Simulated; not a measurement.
An input:

```yaml
crystal:
  lattice:
    - [0.0, 2.454135434, 2.454135434]
    - [2.454135434, 0.0, 2.454135434]
    - [2.454135434, 2.454135434, 0.0]
  atoms:
    - { symbol: Fe, position: [0.0, 0.0, 0.0], spin: 2.395 }
    - { symbol: Fe, position: [0.5, 0.5, 0.5], spin: -2.395 }
hamiltonian:
  xc: rpbe
  pseudopotentials:
    kind: paw
    paw:
      Fe: "pseudopotentials/Fe.paw"
basis:
  ecutwfc: 420
  fft_grid_basis: typed
kpoints:
  mp_grid: { grid: [13, 13, 13], shift: [0, 0, 0] }
magnetization:
  spin_polarized: true
scf:
  occupations: { method: fermi_dirac, width: 0.05 }
  lower_state_search: "off"
output:
  stress: true
```

Output

```
Engine: dft, aarch64-unknown-linux-gnu
Pseudopotentials: kind: paw
Pseudopotential: Fe, paw, valence charge 16, recommended cutoff 420 eV (normal) 
Functional definition: RPBE
  parameter kappa = 0.804
  parameter beta = 0.06672455060314922
  exchange = rpbe_x(kappa = kappa, mu = beta*pi^2/3)
  correlation = pbe_c(beta = beta)
Crystal: 2 atoms, lattice volume = 29.561 Å³
Basis set: ecut = 420 eV, 561 PW (Γ)
Bands: 23, of which v1, the nominal top of the filled ones, is band 16 counted from 1 (15 counted from 0)
Symmetry: 48 space group operations
Space group: Fm-3m (ITA 225), of the structure as read, at distance tolerance 3.1e-5 Å
Magnetic group: BNS 225.121 (UNI 1623), of the structure as read, at distance tolerance 3.1e-5 Å
k-points: 84 of 2197
Non-local potential: Fe, projectors of the file, l = 0: 3, l = 1: 2, l = 2: 3, l = 3: 1
PAW form: soft (Blöchl's): semilocal exchange-correlation on the pseudo side does not see the compensation charge
PAW frozen core: Fe, regenerated for the run's functional, and the local potential with it (the file was generated under x = pbe(κ = 0.804, μ = 0.2195149727645171), c = pbe(β = 0.06672455060314922))
PAW one-centre angular grid: Fe, 590 points (default); XC on 64 Gauss nodes
Initial density: superposition of atomic densities (chi_scale 0.1, normalization cell)
Starting moments: Σ|m| = 4.79 μB on 2 of 2 sites
Starting magnetic order: antiferromagnet; a translation exchanges its spin sublattices: spin-degenerate at every k-point
Initial wavefunctions: pseudopotential atomic-orbital guess
Functional: x = rpbe, c = pbe(β = 0.06672455060314922)
iter 1 solved again at ethr=2.02e-4 eV; its pass at ethr=3.10e-3 eV (dr2=6.46e-2 eV) is discarded
SCF iter   1: F=—  HF=-8967.973177 eV  |F-HF|=—  |Δ(HF+E_count)|=         —  Δρ=2.41e-2 (↑2.41e-2 ↓2.41e-2)  dr2=6.50e-2  dr2_m=9.66e-2  M=0.000 μB ∫|m|=4.598 μB  β_m=1.00  ethr=2.02e-4  ⟨swp⟩=1.0  Hψ=9894  notcnv=0
spin=Collinear: Kerker preconditioning applied to the charge; magnetization (m = ρ↑ − ρ↓) channel mixes plain (no charge-response kernel on spin).
SCF iter   2: F=—  HF=-8968.184921 eV  |F-HF|=—  |Δ(HF+E_count)|=   2.12e-1  Δρ=1.88e-2 (↑1.88e-2 ↓1.88e-2)  dr2=6.88e-2  dr2_m=3.13e-2  M=0.000 μB ∫|m|=4.843 μB  β_m=1.00  ethr=2.02e-4  ⟨swp⟩=3.0  Hψ=4656  notcnv=0
SCF iter   3: F=—  HF=-8968.237433 eV  |F-HF|=—  |Δ(HF+E_count)|=   5.25e-2  Δρ=1.43e-2 (↑1.43e-2 ↓1.43e-2)  dr2=4.82e-2  dr2_m=8.46e-3  M=0.000 μB ∫|m|=4.955 μB  β_m=1.00  ethr=2.02e-4  ⟨swp⟩=2.0  Hψ=2392  notcnv=0
SCF iter   4: F=—  HF=-8968.300529 eV  |F-HF|=—  |Δ(HF+E_count)|=   6.31e-2  Δρ=5.69e-3 (↑5.69e-3 ↓5.69e-3)  dr2=4.63e-3  dr2_m=6.46e-3  M=0.000 μB ∫|m|=5.040 μB  β_m=1.00  ethr=1.51e-4  ⟨swp⟩=2.4  Hψ=3497  notcnv=0  defer=3
SCF iter   5: F=—  HF=-8968.340999 eV  |F-HF|=—  |Δ(HF+E_count)|=   4.05e-2  Δρ=3.58e-3 (↑3.58e-3 ↓3.58e-3)  dr2=1.82e-3  dr2_m=2.30e-3  M=0.000 μB ∫|m|=5.089 μB  β_m=1.00  ethr=1.45e-5  ⟨swp⟩=2.9  Hψ=3284  notcnv=0  defer=3
SCF iter   6: F=—  HF=-8968.368839 eV  |F-HF|=—  |Δ(HF+E_count)|=   2.78e-2  Δρ=2.09e-3 (↑2.09e-3 ↓2.09e-3)  dr2=2.27e-4  dr2_m=1.00e-3  M=0.000 μB ∫|m|=5.125 μB  β_m=1.00  ethr=5.70e-6  ⟨swp⟩=2.0  Hψ=3858  notcnv=0  defer=3
SCF iter   7: F=—  HF=-8968.388865 eV  |F-HF|=—  |Δ(HF+E_count)|=   2.00e-2  Δρ=1.70e-3 (↑1.70e-3 ↓1.70e-3)  dr2=1.41e-4  dr2_m=5.61e-4  M=0.000 μB ∫|m|=5.150 μB  β_m=0.30  ethr=7.09e-7  ⟨swp⟩=2.0  Hψ=3439  notcnv=0  defer=3
Mixer restart at iter 7: flushing history
spin-set hold released at iteration 7 (site moments contracting): the magnetisation degrees of freedom join the quasi-Newton model from the next iteration; the mixer history was flushed
SCF iter   8: F=—  HF=-8968.403422 eV  |F-HF|=—  |Δ(HF+E_count)|=   1.46e-2  Δρ=2.16e-3 (↑2.16e-3 ↓2.16e-3)  dr2=1.61e-4  dr2_m=1.02e-3  M=0.000 μB ∫|m|=5.166 μB  β_m=0.58  ethr=4.41e-7  ⟨swp⟩=2.0  Hψ=3402  notcnv=0  defer=3
SCF iter   9: F=—  HF=-8968.422186 eV  |F-HF|=—  |Δ(HF+E_count)|=   1.88e-2  Δρ=1.89e-3 (↑1.89e-3 ↓1.89e-3)  dr2=1.97e-4  dr2_m=8.45e-4  M=0.000 μB ∫|m|=5.225 μB  β_m=0.82  ethr=4.41e-7  ⟨swp⟩=2.0  Hψ=3817  notcnv=0  defer=3
SCF iter  10: F=—  HF=-8968.422985 eV  |F-HF|=—  |Δ(HF+E_count)|=   7.99e-4  Δρ=1.20e-3 (↑1.20e-3 ↓1.20e-3)  dr2=9.06e-4  dr2_m=3.60e-5  M=0.000 μB ∫|m|=5.245 μB  β_m=0.61  ethr=4.41e-7  ⟨swp⟩=2.0  Hψ=3706  notcnv=0  defer=3
SCF iter  11: F=—  HF=-8968.422753 eV  |F-HF|=—  |Δ(HF+E_count)|=   2.32e-4  Δρ=1.37e-4 (↑1.37e-4 ↓1.37e-4)  dr2=1.05e-6  dr2_m=4.34e-6  M=0.000 μB ∫|m|=5.249 μB  β_m=0.81  ethr=4.41e-7  ⟨swp⟩=2.0  Hψ=3545  notcnv=0  defer=3
SCF iter  12: F=—  HF=-8968.422761 eV  |F-HF|=—  |Δ(HF+E_count)|=   7.29e-6  Δρ=5.95e-5 (↑5.95e-5 ↓5.95e-5)  dr2=1.20e-6  dr2_m=4.05e-7  M=0.000 μB ∫|m|=5.250 μB  β_m=0.90  ethr=3.27e-9  ⟨swp⟩=2.0  Hψ=3357  notcnv=0  defer=3
SCF iter  13: F=-8968.422761 eV  HF=-8968.422761 eV  |F-HF|=4.88e-9  |Δ(HF+E_count)|=   5.73e-7  Δρ=9.95e-6 (↑9.95e-6 ↓9.95e-6)  dr2=3.62e-8  dr2_m=8.70e-9  M=0.000 μB ∫|m|=5.251 μB  ethr=3.13e-10  ⟨swp⟩=3.0  Hψ=6903  notcnv=0
SCF 1 converged in 13 iterations: F = -8968.422761 eV  dr2 = 3.62e-8
SCF converged after 13 iterations
Magnetization: 0.0000 μB (16.0000 up, 16.0000 down)
Absolute magnetization: 5.2506 μB (∫|ρ↑−ρ↓|, with the PAW one-centre terms)
Spin contamination: 2.2830 ħ² per cell (⟨S²⟩ above its minimum at these occupations)
Per-site moments (μB) at R_I (Å): [(2.485266600344854, 1.012330866525), (-2.485266600344854, 1.012330866525)]
Free energy (F): -8968.422761 eV
Harris-Foulkes:  -8968.422761 eV  (|F-HF|=4.88e-9)
Internal energy: -8968.396862 eV  (E = F + TS)
E sigma→0 (E₀):  -8968.409812 eV
Entropy (-TS):   -0.025899 eV (-12.950 meV/atom)
Fermi energy:    14.097886 eV
--- Per-component energies (eV) ---
  E_band       = -583.556611
  E_kinetic    = 692.267743
  E_local      = -4909.793418  (includes V_loc(G=0)·N_el)
  E_nonlocal   = 443.179300
  E_hartree    = 2046.455152
  E_xc         = -232.043895
  E_vxc        = -297.923631  (∫ρ·V_xc dr)
  E_paw        = -2746.517689  (= ΣΔE_a)
  E_vpaw       = -604.214745  (= ΣTr[D̂ρ^β])
  E_aug_tail   = 0.001703  (compensation charges beyond the density's cutoff)
  E_ewald      = -4261.849520
  E_core_change = -0.096238  (= ΣΔE_core)
  E_smearing   = -0.025899  (= −TS)
  E_closure    = -0.000000  (closes the sum)
  Σ components = -8968.422761   (vs F -8968.422761, Δ=0.00e0)
--- Stress (GPa, compression-positive) ---
       -3.137162      -0.000000       0.000000
       -0.000000      -3.137162       0.000000
       -0.000000      -0.000000      -3.137162
  P = ⅓ Tr σ = -3.1372 GPa (-31.372 kbar)
```

Timing: the RPBE equation of state behind this (2 atoms in its input) took 2.4 s (wall time) on 2 threads (processor not recorded). The program was a development build.
